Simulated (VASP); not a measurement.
Input of a VASP 6.6.1 run:

File INCAR:

```
SYSTEM = AlGaN2
PREC = Normal ; ENCUT = 520
EDIFF = 1E-4 ; ISMEAR = 0
SIGMA = 0.15 ; LREAL = .FALSE.
LASPH = .TRUE. ; NELM = 60
ALGO = Fast ; ISIF = 3
LWAVE = .FALSE. ; LCHARG = .FALSE.
GGA = PE ; IBRION = 2
NSW = 24 ; EDIFFG = -0.08
```

The input KPOINTS:

```
regular mesh
0
G
  5 3 2
  0 0 0
```

Contents of POSCAR:

```
AlGaN2
1.0
    2.9174380900      0.0000000000      0.0000000000
    0.0000000000      4.8828055200      0.0000000000
    0.0000000000      0.0000000000      6.4675489000
Al Ga N
2 2 4
Direct
    0.5000000000      0.5000000000      0.8735000000
    0.0000000000      0.0000000000      0.1265000000
    0.5000000000      0.5000000000      0.3669999900
    0.0000000000      0.0000000000      0.6330000100
    0.5000000000      0.0000000000      0.3280000200
    0.0000000000      0.5000000000      0.6719999800
    0.5000000000      0.0000000000      0.9180000200
    0.0000000000      0.5000000000      0.0819999800
```

Potentials or basis: VASP PAW PBE potentials, release 64 (Al, Ga_d, N).

Command:

```console
$ cat potpaw_PBE.64/Al/POTCAR potpaw_PBE.64/Ga_d/POTCAR potpaw_PBE.64/N/POTCAR > POTCAR
$ mpirun -np 4 vasp_std > vasp.out
```

What does it give for the relaxed volume?

9.09 Å³/atom.

What does it give for the band gap on the k mesh?

1.88 eV, indirect (least direct gap 2.16 eV).

Stress tensor (GPa, compression positive):
```
-0.15  0.00  0.00
 0.00 -0.45  0.00
 0.00  0.00 -0.67
```

Caveat: the k mesh is coarse (spacing up to 0.49 Å⁻¹), so the values aren't converged; the volume moved by over 15 % at a fixed basis, so the end points are rough; an odd mesh through Γ misses points on the zone boundary, where band edges often lie.

Time and hardware: the PBE cell relaxation behind this (8 atoms in its input) needed 22 s of wall time on 4 MPI ranks of Intel Xeon 6975P-C (Granite Rapids). The host was shared, so the time is rough.
